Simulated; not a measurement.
Method: DFT PBE, scalar-relativistic, plane waves, PAW. Cutoff 420 eV, Γ-centred meshes of about 0.25 Å⁻¹ or finer for metals and 0.3 Å⁻¹ for insulators (2π included), Gaussian smearing. No spin polarisation.

Temperature and zero-point effects are left out.

Compare these two cells of Ba₂In₂SbH₃, each relaxed at this level.

1. Space group P-3m1 (No. 164), trigonal, a = 5.784 Å, c = 7.489 Å. Ba has 3 H at 2.96 Å, 5 In at 3.54–3.78 Å and 3 Sb at 3.59 Å; around In lie 3 H at 2.10 Å and 5 Ba at 3.54–3.78 Å; around Sb lie 6 Ba at 3.59 Å; H has 2 In at 2.10 Å, 4 H at 2.89 Å and 2 Ba at 2.96 Å.

2. Space group P3m1 (No. 156), trigonal, a = 4.508 Å, c = 11.769 Å. Around Ba on its first site lie 3 H at 2.66 Å and 3 Sb at 3.57 Å; Ba on its second site has 3 H at 2.67 Å, 3 H at 3.03 Å and 6 In at 3.60–3.69 Å; In on its first site is surrounded by 1 H at 2.00 Å, 3 H at 2.81 Å, 3 H at 3.56 Å and 3 Ba at 3.69 Å; Sb has 3 In at 2.88 Å and 3 Ba at 3.57 Å; around H on its first site lie 3 Ba at 2.66 Å; 3 more sites not described.

Problem. Which would you expect to be lower, and how large is the difference?

Solution. Cell 1 is lower, by 17 meV/atom. Cell 1 has space group P-3m1 (No. 164), 27.1 Å³/atom and no gap on its mesh; cell 2 has space group P3m1 (No. 156), 25.9 Å³/atom and no gap. Counting H or Sb atoms around Ba and In (for each partner element, those within 1.25 times its shortest distance or 1.15 times the sum of covalent radii, where it is the nearest in units of that sum or under 1.3; a plus sign parts groups by distance over the sum of covalent radii; a slash parts the counts of unlike sites), cell 1 has Ba 3+3, In 3 and cell 2 has Ba 6/3+6, In 1/3. The lower one is the more open, so pressure narrows the difference. Both come from trial cells of a structure search, whose lowest cell (R-3m, 25.6 Å³/atom) lies 92 meV/atom below the lower of the two.

For metals, differences of a few meV/atom aren't resolved. These runs have no spin–orbit coupling, which can matter for Sb. The zero gap of P-3m1 may come from the functional, which often closes small gaps, or the cell may be a true semimetal. With hydrogen, zero-point motion can shift such differences by 10 meV/atom or more. Cells relaxed within their symmetry can be saddle points. Some candidate types were left out of the draw beforehand, so a known form may be missing.

Cost: 3 of the runs behind this (PBE cell relaxation; inputs of 8 atoms) needed 1.7 to 9.2 min of wall time each, on one thread of Arm Neoverse V1. Launch command: `dft run input.yaml --threads 1 --pin off --max-ram 2560MiB --backend cpu --events-out ev --progress --plain --runs-dir out`. The hosts were shared with other jobs. The program was a development build.
